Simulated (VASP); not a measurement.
Results of a VASP single-point calculation on AlAs (strained zincblende)

POSCAR

```
Al As
 1.0000000000000000
     0.0000000000000000    2.8389246376999999    2.7821461449000000
     2.8389246376999999    0.0000000000000000    2.7821461449000000
     2.8389246376999999    2.8389246376999999    0.0000000000000000
 Al  As
   1   1
Cartesian
  0.0000000000000000  0.0000000000000000  0.0000000000000000
  1.4194623188500000  1.4194623188500000  1.3910730724500000
```

```yaml
gap_between_bands_v_and_c: 1.64 eV
least_direct_gap: 2.73 eV
```

Band v is the last that the valence electrons fill when counted band by band, and c is the next. Levels in eV from the top of v:

```json
{"point": "Γ", "v−1": "-0.10", "v": "0.00", "c": "2.73", "c+1": "4.64"}
{"point": "X", "v−1": "-2.43", "v": "-2.43", "c": "1.64", "c+1": "2.49"}
{"point": "K", "v−1": "-3.61", "v": "-1.90", "c": "2.61", "c+1": "5.48"}
{"point": "L", "v−1": "-1.01", "v": "-0.84", "c": "2.62", "c+1": "4.96"}
{"point": "W", "v−1": "-3.37", "v": "-2.98", "c": "4.59", "c+1": "6.06"}
```

Problem. Which of these levels of theory gave these results?
A. PBE0
B. PBEsol
C. HSE06
D. r²SCAN
E. LDA
F. PBE
G. PBE with spin–orbit coupling

Solution. D.

The INCAR was:

```
ALGO = Normal
LASPH = .TRUE.
SIGMA = 0.01
NBANDS = 11
ENCUT = 520
LCHARG = .FALSE.
NELM = 120
NSW = 0
LREAL = .FALSE.
IBRION = -1
ISMEAR = 0
PREC = Accurate
LWAVE = .FALSE.
ISIF = 2
EDIFF = 1E-7
METAGGA = R2SCAN
```

Timing: the r2SCAN single point behind this (2 atoms in its input) took 85 s of wall time on one MPI rank of Intel Xeon Platinum 8488C. Launch command: `mpirun -np 1 vasp_std`. The host was shared, so the time is rough.
